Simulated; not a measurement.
# LaNi2 (Fd-3m): La, Gd sharing one sublattice

Aim: share the 4 La sites of a supercell of LaNi2 (Fd-3m) at random among La, Gd, relax, and compare with the pure end members.

All numbers below are computed with an electronic-structure code (DFT r²SCAN, scalar-relativistic, plane waves, PAW).

2 further runs of the same task are left out: 1 that didn't finish, 1 set aside as unsound or not needed. Runs told in other sessions of the task aren't counted.

### 1 The system as given

The cell holds 12 atoms (GdLa3Ni8): a = 5.140 Å, b = 5.140 Å, c = 7.269 Å, α = 90.00°, β = 90.00°, γ = 90.00°.

As a file:

```
CELL_PARAMETERS angstrom
0.00000 -3.63473 3.63473
0.00000 3.63473 3.63473
-7.26946 0.00000 0.00000
ATOMIC_POSITIONS crystal
La 0.99972 0.50296 0.24940
La 0.50381 0.00070 0.75006
La 0.99822 0.00400 0.50027
Gd 0.50380 0.50642 0.00160
Ni 0.99998 0.25300 0.87768
Ni 0.50642 0.74635 0.37473
Ni 0.99277 0.74489 0.87420
Ni 0.50206 0.25053 0.37430
Ni 0.25256 0.50738 0.62622
Ni 0.74328 0.00784 0.12798
Ni 0.73952 0.50353 0.62362
Ni 0.24447 0.00486 0.12518
```

The host was relaxed before at r²SCAN: a = 7.311 Å, b = 7.311 Å, c = 7.311 Å, α = 90.00°, β = 90.00°, γ = 90.00° (conventional cell), 16.279 Å³/atom.

Earlier runs gave the end members, each relaxed in this structure and run in this supercell:

```
all sites taken by  free energy (eV)  volume (Å³/atom)  gap on the mesh (eV)
                La        -71824.097            16.279                 metal
                Gd        -84151.291            15.206                 metal
```

### 2 3 La, 1 Gd, cell and atoms relaxed

The input, input.yaml:

```yaml
crystal:
  lattice:
    - [0.0, -3.6347276071, 3.6347276071]
    - [0.0, 3.6347276071, 3.6347276071]
    - [-7.2694552143, 0.0, 0.0]
  atoms:
    - { symbol: La, position: [-0.0002780226, 0.5029557279, 0.2494005101] }
    - { symbol: La, position: [0.5038135071, 0.0007007064, 0.750059318] }
    - { symbol: La, position: [-0.0017800373, 0.0040000764, 0.5002672711] }
    - { symbol: Gd, position: [0.503799399, 0.5064216287, 0.0016016153], spin: 7.0 }
    - { symbol: Ni, position: [-2.00229e-05, 0.2529961153, 0.8776801653] }
    - { symbol: Ni, position: [0.5064170915, 0.7463525298, 0.3747342406] }
    - { symbol: Ni, position: [-0.0072331613, 0.7448917949, 0.8741966469] }
    - { symbol: Ni, position: [0.5020556547, 0.2505262154, 0.374302576] }
    - { symbol: Ni, position: [0.2525612065, 0.5073791899, 0.6262165982] }
    - { symbol: Ni, position: [0.7432812608, 0.0078399902, 0.1279785438] }
    - { symbol: Ni, position: [0.7395213918, 0.5035348037, 0.6236182614] }
    - { symbol: Ni, position: [0.2444671366, 0.0048568146, 0.1251758626] }
basis:
  ecutwfc: 500
kpoints:
  mp_grid: { grid: [4, 4, 4] }
hamiltonian:
  xc: r2scan
scf:
  occupations: { method: gaussian, width: 0.05 }
  lower_state_search: "off"
output:
  forces: true
  stress: true
  eigenvalues: true
  populations: true
  hubbard: { sites: [{ species: Gd, l: f }] }
magnetization:
  spin_polarized: true
relax:
  adjacent_minimum: "off"
  f_tol: 0.03
  max_steps: 45
  cell: { stress_tol: 0.2 }
```

The run is started by

```bash
dft run input.yaml --threads 8 --pin off --max-ram 14336MiB --backend cpu --events-out ev --progress --plain --runs-dir out
```

What it wrote, shortened:

```text
Warning: RAYON_NUM_THREADS=8 ignored (pool sized by the plan → 8); use --threads N
La: projections on atomic orbitals take those of the free atom [Kr 4d10] 4f0 5s2 5p6 5d1 6s2, of charge +0.00 (hamiltonian.pseudopotentials.projection_atoms); the dataset's partial waves leave at most 1.9e-5 of an orbital's norm unspanned inside its sphere
Gd: projections on atomic orbitals take those of the free atom [Kr 4d10] 4f7 5s2 5p6 5d1 6s2, of charge +0.00 (hamiltonian.pseudopotentials.projection_atoms); the dataset's partial waves leave at most 2.5e-4 of an orbital's norm unspanned inside its sphere
[...]
Pseudopotentials: kind: paw
Pseudopotential: La, paw, valence charge 11, recommended cutoff 500 eV (meta_gga), La.paw
Pseudopotential: Gd, paw, valence charge 18, recommended cutoff 500 eV (meta_gga), Gd.paw
Pseudopotential: Ni, paw, valence charge 18, recommended cutoff 500 eV (meta_gga), Ni.paw
Functional definition: r2SCAN
[...]
Crystal: 12 atoms, lattice volume = 192.077 Å³
Basis set: ecut = 500 eV, 4871 PW (Γ), exchange–correlation on 160×160×216 points (64 copies of the dense FFT grid, shifted against one another)
Bands: 122, of which v1, the nominal top of the filled ones, is band 98 counted from 1 (97 counted from 0)
Symmetry: 1 space group operations
Space group: P1 (ITA 1), of the structure as read, at distance tolerance 5.8e-5 Å
Magnetic group: BNS 1.1 (UNI 1), of the structure as read, at distance tolerance 5.8e-5 Å
k-points: 36 of 64 (time reversal used)
[...]
Starting moments: Σ|m| = 7 μB on 1 of 12 sites
[...]
SCF iter   1: F=-74889.146309 eV  HF=-74901.053704 eV  |F-HF|=1.19e1  |Δ(HF+E_count)|=         —  Δρ=1.31e-1 (↑1.11e-1 ↓1.31e-1)  dr2=1.75e1  dr2_τ=4.45e-1  dr2_m=2.04e1  M=7.276 μB ∫|m|=8.046 μB  β_m=1.00  ethr=3.10e-3  ⟨swp⟩=4.5  Hψ=35110  notcnv=0  defer=55
[...]
spin=Collinear: Kerker preconditioning applied to the charge; magnetization (m = ρ↑ − ρ↓) channel mixes plain (no charge-response kernel on spin).
[...]
spin-set hold released at iteration 11 (site moments contracting): the magnetisation degrees of freedom join the quasi-Newton model from the next iteration; the mixer history was flushed
[...]
SCF iter  27: F=-74905.769968 eV  HF=-74905.769968 eV  |F-HF|=1.59e-7  |Δ(HF+E_count)|=   2.23e-7  Δρ=2.27e-6 (↑2.27e-6 ↓1.99e-6)  dr2=5.72e-9  dr2_τ=6.28e-11  dr2_m=6.07e-9  M=7.269 μB ∫|m|=7.716 μB  β_m=1.20  ethr=2.09e-12  ⟨swp⟩=4.3  Hψ=28898  notcnv=0  κ⁻¹=4.7e-4(r=8)
```

### 3 The output, continued: 3 La, 1 Gd on the 4 sites of La, cell and atoms relaxed

The log, continued, shortened:

```text
SCF iter  28: F=-74905.769968 eV  HF=-74905.769968 eV  |F-HF|=7.48e-8  |Δ(HF+E_count)|=   1.29e-7  Δρ=1.79e-6 (↑1.35e-6 ↓1.79e-6)  dr2=4.13e-9  dr2_τ=5.18e-11  dr2_m=3.19e-9  M=7.269 μB ∫|m|=7.717 μB  ethr=2.09e-12  ⟨swp⟩=4.5  Hψ=29392  notcnv=0
[...]
relax step   1: F+E_penalty+E_count = -74905.76996791 eV  Δ(F+E_penalty+E_count) = +0.000e0 eV  max|allowed force component| = 2.645e-1 eV/Å  Δτ_max = 0.0000 Å  P = -0.078 GPa  Ω = 192.077 Å³  (28 SCF iters, dr2 threshold 1.00e-7 eV, accepted)
[...]
relax step   2: F+E_penalty+E_count = -74905.78117011 eV  Δ(F+E_penalty+E_count) = -1.120e-2 eV  max|allowed force component| = 4.129e-1 eV/Å  Δτ_max = 0.0799 Å  P = +0.184 GPa  Ω = 191.575 Å³  energy of the carried Pulay correction = +4.151e-4 eV  (14 SCF iters, dr2 threshold 1.20e-6 eV, accepted)
[...]
relax step   3: F+E_penalty+E_count = -74905.82260500 eV  Δ(F+E_penalty+E_count) = -4.143e-2 eV  max|allowed force component| = 1.285e-2 eV/Å  Δτ_max = 0.0516 Å  P = -0.136 GPa  Ω = 192.018 Å³  energy of the carried Pulay correction = +4.844e-5 eV  (13 SCF iters, dr2 threshold 1.20e-6 eV, accepted)
[...]
spin=Collinear: Kerker preconditioning applied to the charge; magnetization (m = ρ↑ − ρ↓) channel mixes plain (no charge-response kernel on spin).
[...]
SCF iter  10: F=-74905.822609 eV  HF=-74905.822609 eV  |F-HF|=5.38e-10  |Δ(HF+E_count)|=  3.06e-10  Δρ=6.17e-7 (↑6.17e-7 ↓5.32e-7)  dr2=1.27e-9  dr2_τ=3.30e-12  dr2_m=3.85e-11  M=7.285 μB ∫|m|=7.698 μB  ethr=1.00e-12  ⟨swp⟩=3.8  Hψ=33276  notcnv=0
[...]
```

### 4 The output, continued: 3 La, 1 Gd on the 4 sites of La, cell and atoms relaxed

Output, continued:

```text
relax step   4: F+E_penalty+E_count = -74905.82260931 eV  Δ(F+E_penalty+E_count) = -4.307e-6 eV  max|allowed force component| = 1.309e-2 eV/Å  Δτ_max = 0.0000 Å  P = -0.136 GPa  Ω = 192.018 Å³  stress off target by 1.64e-1 GPa  SCF on the basis re-selected at this cell (its energy is not comparable with the rows above)  (10 SCF iters)
basis re-selected at this cell: Δ(F+E_penalty+E_count) = -4.307e-6 eV, ΔP = +0.000 GPa vs the last step (what re-selecting the basis moved, of the pressure what is left beyond the Pulay correction that the steps carried, after the strain that the cell walked since its last selection, with what the two solves' SCF thresholds leave and, on support functions, any second-order correction that the steps lacked; it is no measure of the basis error at this ecutwfc). This SCF's stress stands 1.64e-1 GPa from its target on what of the cell is left free (relax.cell.stress_tol is 2.00e-1 GPa) and its largest allowed force component is 1.31e-2 eV/Å (relax.f_tol is 3.00e-2 eV/Å): within both
SCF converged after 10 iterations
Stability not checked: this state was not tested for a lower state beside it, because the mixer in use, unlike msr1, does not test its closes by its own steps (another_mixer; see scf.mixing.algorithm and scf.lower_state_search)
Magnetization: 7.2855 μB (101.1427 up, 93.8573 down)
Absolute magnetization: 7.7008 μB (∫|ρ↑−ρ↓|, with the PAW one-centre terms)
Spin contamination: 0.1025 ħ² per cell (⟨S²⟩ above its minimum at these occupations)
Per-site moments (μB) at R_I (Å): [(0.02516960466539601, 1.2291039631157983), (0.025144109903940764, 1.2281862490033844), (0.014194381691852036, 1.2484320958443367), (7.082724607275873, 1.2299912206325725), (-0.025369934819372105, 1.0412776195156226), (-0.018467209769824966, 1.0475863934367657), (-0.02535111479857954, 1.0412776195156226), (-0.01844138007358249, 1.0475863934367657), (-0.01838768184395476, 1.0473507017578143), (-0.02551905691436783, 1.0414826388162273), (-0.01850485246379434, 1.0473507017578143), (-0.02538705636662198, 1.0414826388162273)]
Free energy (F): -74905.822609 eV
Harris-Foulkes:  -74905.822609 eV  (|F-HF|=5.38e-10)
Internal energy: -74905.812760 eV  (E = F + TS)
E sigma→0 (E₀):  -74905.817685 eV
Entropy (-TS):   -0.009849 eV (-0.821 meV/atom)
Fermi energy:    16.972551 eV
--- Per-component energies (eV) ---
  E_band       = -2506.189151
  E_kinetic    = 3268.397818
  E_local      = -36551.066832  (includes V_loc(G=0)·N_el)
  E_nonlocal   = 5700.976319
  E_hartree    = 15738.007808
  E_xc         = -1258.408652
  E_vxc        = -1710.357425  (∫ρ·V_xc dr)
  E_paw        = -35951.837052  (= ΣΔE_a)
  E_vpaw       = -4800.862397  (= ΣTr[D̂ρ^β])
  E_aug_tail   = 0.001810  (compensation charges beyond the density's cutoff)
  E_vtau       = 110.702562  (kinetic-family band-sum trace: ∫τ·v_τ [+ j·A + Jᵃ·Aᵃ] dr)
  E_ewald      = -25850.028293
  E_core_change = -1.855686  (= ΣΔE_core)
  E_smearing   = -0.009849  (= −TS)
  E_closure    = -0.000000  (closes the sum)
  Σ components = -74905.822609   (vs F -74905.822609, Δ=0.00e0)
--- Forces (eV/Å), atoms counted from 1 ---
  atom   1  La    -0.00665456     0.00171698    -0.00595674
  atom   2  La     0.01308536    -0.00428313    -0.00062990
  atom   3  La    -0.00028815     0.00203431    -0.00411821
  atom   4  Gd    -0.00027763    -0.00055185     0.00003928
  atom   5  Ni     0.00150501    -0.00109725     0.00386685
  atom   6  Ni     0.00589545     0.01111658     0.00917257
  atom   7  Ni     0.00050453    -0.00130243     0.00215778
  atom   8  Ni     0.00370187    -0.00737563    -0.00768576
  atom   9  Ni    -0.00660097     0.01064023    -0.00881180
  atom  10  Ni    -0.00283111    -0.00009871     0.00194454
  atom  11  Ni    -0.00565497    -0.01009407     0.00815529
  atom  12  Ni    -0.00238729    -0.00070427     0.00187897
  max |Σ_I F_I| component: 1.29e-5 eV/Å
--- Stress (GPa, compression-positive) ---
       -0.130260      -0.025218       0.009394
       -0.025218      -0.139201       0.004840
        0.009394       0.004840      -0.138829
  P = ⅓ Tr σ = -0.1361 GPa (-1.361 kbar)
--- Band table (eV; the first three rows and the last of 72) ---
  k-point 0 ↑: bands = ["-89.6651", "-89.6585", "-89.6531", "-89.6530", "-89.6502", "-89.6424", "-89.6395", "-89.6395", "-48.6824", "-48.6351", "-48.6297", "-48.6061", "-48.6054", "-48.6054", "-48.5817", "-48.5810", "-48.5747", "-48.5745", "-48.5723", "-48.5703", "-48.5632", "-48.5631", "-48.5602", "-48.5471", "-48.5412", "-48.5410", "-48.5322", "-48.5288", "-48.5287", "-48.5254", "-48.5253", "-48.5223", "-29.7696", "-16.6633", "-16.2993", "-16.0353", "-6.6831", "-6.6828", "-6.6505", "-0.8524", "-0.8512", "-0.4446", "0.0080", "0.1314", "0.1315", "0.4970", "0.9558", "0.9565", "9.8859", "11.7703", "11.7895", "11.7895", "11.7919", "11.7966", "11.8072", "11.8073", "11.9552", "12.2357", "13.3151", "13.3181", "13.3186", "13.4823", "14.1120", "14.2112", "14.3694", "14.3697", "14.4127", "14.4416", "14.4918", "14.5733", "14.5818", "14.5821", "14.6298", "14.6915", "14.7234", "14.7375", "14.7378", "14.8606", "14.8675", "15.0953", "15.0958", "15.2369", "15.2375", "15.3948", "15.3949", "15.7324", "15.7409", "15.7412", "15.7733", "15.7797", "15.7800", "15.8300", "15.8371", "15.9329", "15.9333", "15.9430", "15.9456", "16.8358", "16.8363", "16.8383", "17.0845", "17.1213", "17.2510", "17.2520", "17.4011", "17.5254", "17.9313", "17.9316", "18.5080", "18.7673", "18.7683", "18.8055", "18.8133", "19.5394", "19.6080", "19.6083", "19.6503", "19.6511", "19.6944", "19.8839", "19.8844", "20.0027"]
  k-point 1 ↑: bands = ["-89.6650", "-89.6589", "-89.6531", "-89.6530", "-89.6498", "-89.6425", "-89.6395", "-89.6395", "-48.6782", "-48.6491", "-48.6213", "-48.6060", "-48.6030", "-48.6029", "-48.5831", "-48.5830", "-48.5820", "-48.5800", "-48.5765", "-48.5634", "-48.5607", "-48.5555", "-48.5555", "-48.5443", "-48.5411", "-48.5410", "-48.5362", "-48.5296", "-48.5295", "-48.5263", "-48.5263", "-48.5231", "-29.7696", "-16.6636", "-16.2971", "-16.0374", "-6.6830", "-6.6827", "-6.6500", "-0.8532", "-0.8521", "-0.4411", "0.0354", "0.1375", "0.1376", "0.4566", "0.9483", "0.9489", "10.1596", "11.6007", "11.7908", "11.7908", "11.7921", "11.7967", "11.8073", "11.8073", "11.8463", "12.2430", "13.0457", "13.4477", "13.4482", "13.5480", "14.1542", "14.1544", "14.1625", "14.2547", "14.4030", "14.4415", "14.4656", "14.4658", "14.5926", "14.6913", "14.6918", "14.7409", "14.7450", "14.8074", "14.8080", "14.8152", "14.9912", "14.9918", "15.0730", "15.1909", "15.4173", "15.5748", "15.5750", "15.6932", "15.6934", "15.7518", "15.7522", "15.7699", "15.8298", "15.8567", "15.9454", "15.9838", "15.9842", "16.0834", "16.1027", "16.5167", "16.5168", "16.5247", "16.7325", "16.8702", "16.9160", "17.4670", "17.4676", "17.8291", "17.8487", "17.8489", "17.9406", "18.7798", "18.7807", "19.1593", "19.3309", "19.3788", "19.3796", "19.5597", "19.6349", "19.6353", "19.6660", "19.8911", "19.8913", "20.0133"]
  k-point 2 ↑: bands = ["-89.6647", "-89.6594", "-89.6531", "-89.6530", "-89.6494", "-89.6427", "-89.6395", "-89.6395", "-48.6683", "-48.6637", "-48.6181", "-48.6059", "-48.5985", "-48.5984", "-48.5909", "-48.5908", "-48.5823", "-48.5787", "-48.5776", "-48.5662", "-48.5501", "-48.5500", "-48.5490", "-48.5450", "-48.5419", "-48.5410", "-48.5409", "-48.5313", "-48.5312", "-48.5269", "-48.5268", "-48.5239", "-29.7696", "-16.6639", "-16.2948", "-16.0395", "-6.6829", "-6.6826", "-6.6495", "-0.8541", "-0.8530", "-0.4379", "0.0698", "0.1438", "0.1438", "0.4095", "0.9406", "0.9413", "10.8003", "10.9269", "11.7906", "11.7921", "11.7921", "11.7968", "11.8074", "11.8074", "11.8229", "12.5164", "12.5594", "13.6723", "13.7165", "13.7169", "13.8581", "13.8585", "13.9206", "14.3244", "14.3364", "14.5002", "14.5112", "14.5231", "14.5293", "14.6346", "14.6350", "14.8188", "14.8190", "14.8584", "14.8757", "15.1790", "15.1912", "15.3260", "15.3265", "15.3273", "15.3713", "15.3973", "15.3976", "15.6070", "15.6817", "15.6840", "15.6845", "15.7621", "15.7623", "15.8194", "15.8327", "16.0477", "16.0997", "16.0999", "16.1837", "16.2364", "16.2365", "16.3170", "16.4037", "17.2412", "17.3283", "17.3288", "17.3373", "17.6034", "17.6038", "17.7379", "17.7380", "18.8334", "18.8345", "19.1662", "19.1668", "19.3055", "19.4673", "19.6285", "19.6507", "19.6512", "19.6683", "19.8692", "19.8693", "20.0241"]
  k-point 35 ↓: bands = ["-89.6963", "-89.6951", "-89.6950", "-89.6927", "-89.6897", "-89.6872", "-89.6871", "-89.6847", "-48.6713", "-48.6712", "-48.6687", "-48.6683", "-48.6284", "-48.6247", "-48.6230", "-48.6230", "-48.6131", "-48.6102", "-48.6101", "-48.6080", "-48.6034", "-48.6033", "-48.5968", "-48.5958", "-48.5852", "-48.5847", "-48.5839", "-48.5839", "-48.5787", "-48.5769", "-48.5768", "-48.5738", "-26.0854", "-16.4077", "-16.2794", "-16.2794", "-4.1817", "-4.1183", "-4.1179", "-1.0396", "-0.6790", "-0.6781", "0.0835", "0.1007", "0.2361", "0.8871", "0.8877", "1.1762", "12.1798", "12.1800", "12.2601", "12.3826", "13.7944", "14.0106", "14.0109", "14.0394", "14.1469", "14.1470", "14.1603", "14.1606", "14.2966", "14.2968", "14.3287", "14.3888", "14.6500", "14.6506", "14.6676", "14.6762", "14.7203", "14.7283", "14.7289", "14.7712", "15.0140", "15.0365", "15.0367", "15.0371", "15.0878", "15.0880", "15.1204", "15.1254", "15.5084", "15.6010", "15.6011", "15.6272", "15.6561", "15.7131", "15.7132", "15.8162", "16.0387", "16.0825", "16.0827", "16.1106", "17.0959", "17.3354", "17.3356", "17.5879", "18.1002", "18.1355", "18.1473", "18.1475", "18.5880", "18.5882", "18.7697", "18.7746", "18.8648", "18.8649", "18.8898", "18.9112", "19.1770", "19.3374", "19.3378", "19.3943", "19.5598", "19.5599", "19.6021", "19.6042", "19.7322", "19.9613", "19.9616", "19.9619", "20.1541", "20.1544"]
--- Relaxed structure (3 steps of the walk, 3 accepted, 1 SCFs on fresh bases) ---
  F+E_penalty+E_count = -74905.82260931 eV   max|allowed force component| = 1.309e-2 eV/Å   (the final SCF, on the basis selected at the relaxed cell)
  cell:  # Å, volume = 192.0184 Å³
    - [-0.0016785748938136637, -3.633555659535744, 3.6335655876078863]
    - [0.0006058537081417846, 3.6334039444535358, 3.633413872525678]
    - [-7.272207992491936, -0.0022844286019868734, 0.0010727211856866356]
  atoms:
    - { symbol: La, position: [-0.0008681337544053092, 0.5028571892895775, 0.24977850433465554] }
    - { symbol: La, position: [0.49868340060243627, 0.002832261139049802, 0.7512665127648109] }
    - { symbol: La, position: [-0.0009430042260205683, 0.0029058675287362097, 0.5004813263643164] }
    - { symbol: Gd, position: [0.49906949631499997, 0.5027980521944181, 0.0004691283082104094] }
    - { symbol: Ni, position: [-0.001338652564816245, 0.25696828512911973, 0.8786519855153759] }
    - { symbol: Ni, position: [0.4990261758376508, 0.7497018828656932, 0.371570926022754] }
    - { symbol: Ni, position: [-0.0012823198843450179, 0.7482303954345091, 0.8785788759640324] }
    - { symbol: Ni, position: [0.4989811286470101, 0.2554633201470739, 0.3714687463942251] }
    - { symbol: Ni, position: [0.2518403330430521, 0.5026557181145994, 0.6293094821561555] }
    - { symbol: Ni, position: [0.7444141372392898, 0.0026215443950856065, 0.12218732496060206] }
    - { symbol: Ni, position: [0.7459470539141481, 0.5027793715661824, 0.6292667120262163] }
    - { symbol: Ni, position: [0.2530757887310002, 0.0026417053959548464, 0.12220208448864557] }
--- Löwdin populations: 12 sites ---
  site symbol       q [e]    m [muB]
     0     La     11.4273     0.0696
     1     La     11.4273     0.0697
     2     La     11.3441     0.0335
     3     Gd     18.1412     7.2887
     4     Ni     17.6490    -0.0309
     5     Ni     17.6463    -0.0211
     6     Ni     17.6491    -0.0309
     7     Ni     17.6464    -0.0210
     8     Ni     17.6464    -0.0210
     9     Ni     17.6491    -0.0311
    10     Ni     17.6462    -0.0211
    11     Ni     17.6489    -0.0309
  spilling = 0.007584 (of n_electrons = 195.000000)
--- Occupation matrices: 1 shell (Löwdin-built; ε = 2.00e-2, provisional) ---
  Gd3 f_4F: site group C1 (1)
  Gd3 f_4F up     Tr n = 6.9913  λ = 0.999 0.999 0.999 0.999 0.999 0.999 0.999  [7× z3 0.14 (T1 0.43) A(1.00)]
  Gd3 f_4F dn     Tr n = 0.0890  λ = 0.009 0.012 0.013 0.013 0.014 0.014 0.014  [7× z3 0.14 (T1 0.43) A(1.00)]
  Tr n, λ and their labels are of the run-group-symmetrised matrices; stabiliser: 1 of 2 elements of G0×{1,Θ} (closed), max defect 8.3e-16 at τ = 4.2e-3
```

Run time: 5.2 min. Hardware: 8 threads of Intel Xeon Platinum 8259CL at 2.50GHz (Skylake/Cascade Lake), shared host; peak memory 2.9 GiB.

Step by step:

```
step  energy from step 1 (eV/cell)  largest force component (eV/Å)  pressure (GPa)  volume (Å³)
   1                        0.0000                          0.2645           -0.08       192.08
   2                       -0.0112                          0.4129            0.18       191.57
   3                       -0.0526                          0.0128           -0.14       192.02
   4                       -0.0526                          0.0131           -0.14       192.02
```

Step 1 is the start. Step 4 repeats the geometry before on a plane-wave basis chosen anew for that cell, so the energy can jump there without any move; the table keeps such jumps.

| input's cell | before | after | change |
| --- | --- | --- | --- |
| a (Å) | 5.140 | 5.139 | -0.0 % |
| b (Å) | 5.140 | 5.138 | -0.0 % |
| c (Å) | 7.269 | 7.272 | +0.0 % |
| α (°) | 90.00 | 90.01 | +0.01° |
| β (°) | 90.00 | 89.96 | -0.04° |
| volume (Å³/atom) | 16.01 | 16.00 | -0.0 % |

The atom that moved most is Ni11, by 0.05 Å, apart from the change of the cell.

Result: free energy -74905.823 eV, no gap on the mesh, cell moment 7.29 μB.

### 5 The mixed cells side by side

End members: La 16.279 Å³/atom, Gd 15.206 Å³/atom.

| sites taken | mixing energy (meV/site) | volume (Å³/atom) | excess volume | gap on the mesh (eV) | cell moment (μB) |
| --- | --- | --- | --- | --- | --- |
| 3 La, 1 Gd | 18.6 | 16.002 | -0.06 % | metal | 7.3 |

Mixing costs 19 meV per mixed site. Ideal entropy of mixing would balance the largest value at about 380 K. The volume departs from the straight line by -0.1 % at most in the cells shown. Each cell is one random arrangement in a small cell. No Hubbard term acts on the 4f shell of Gd, so its valence, moment and levels hold for this functional alone. The electronic state reached may lie above the lowest one, which would shift these energies. Spin–orbit coupling is left out.
